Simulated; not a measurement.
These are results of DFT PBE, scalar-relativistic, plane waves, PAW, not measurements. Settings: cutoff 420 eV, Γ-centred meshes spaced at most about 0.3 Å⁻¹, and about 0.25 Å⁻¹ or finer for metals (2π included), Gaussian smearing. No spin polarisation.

These are static total energies at zero pressure.

Problem. Which of these relaxed structures of LaTiH3 is the lowest in energy?
1.

```
La Ti H
1.0
     3.89885    0.00000    0.00000
     0.00000    3.89885    0.00000
     0.00000    0.00000    3.89885
La Ti H
1 1 3
Direct
  0.00000 0.00000 0.00000
  0.50000 0.50000 0.50000
  0.00000 0.50000 0.50000
  0.50000 0.00000 0.50000
  0.50000 0.50000 0.00000
```

2.

```
La Ti H
1.0
     3.34194    0.00000    0.00000
     0.00000    3.23074    3.08320
     0.00000   -3.23074    3.08320
La Ti H
1 1 3
Direct
  0.50000 0.33318 0.33318
  0.00000 0.86140 0.86140
  0.50000 0.76917 0.06659
  0.50000 0.06659 0.76917
  0.00000 0.57667 0.57667
```

Solution. 1. The other, cell 2, lies 143 meV/atom higher. Forms: cell 1 cubic perovskite type, Pm-3m; cell 2 Amm2. Counting H atoms around La and Ti (those within 1.25 times the shortest such distance or 1.15 times the sum of covalent radii; a plus sign parts nearer from farther groups): cell 1 has La 12, Ti 6; cell 2 has La 4+2, Ti 1+4. Both come from invented guesses.

With hydrogen, zero-point motion can shift such differences by 10 meV/atom or more. Cells relaxed within their symmetry can be saddle points. Some types were kept out of the candidates beforehand, so the set may lack a known form.
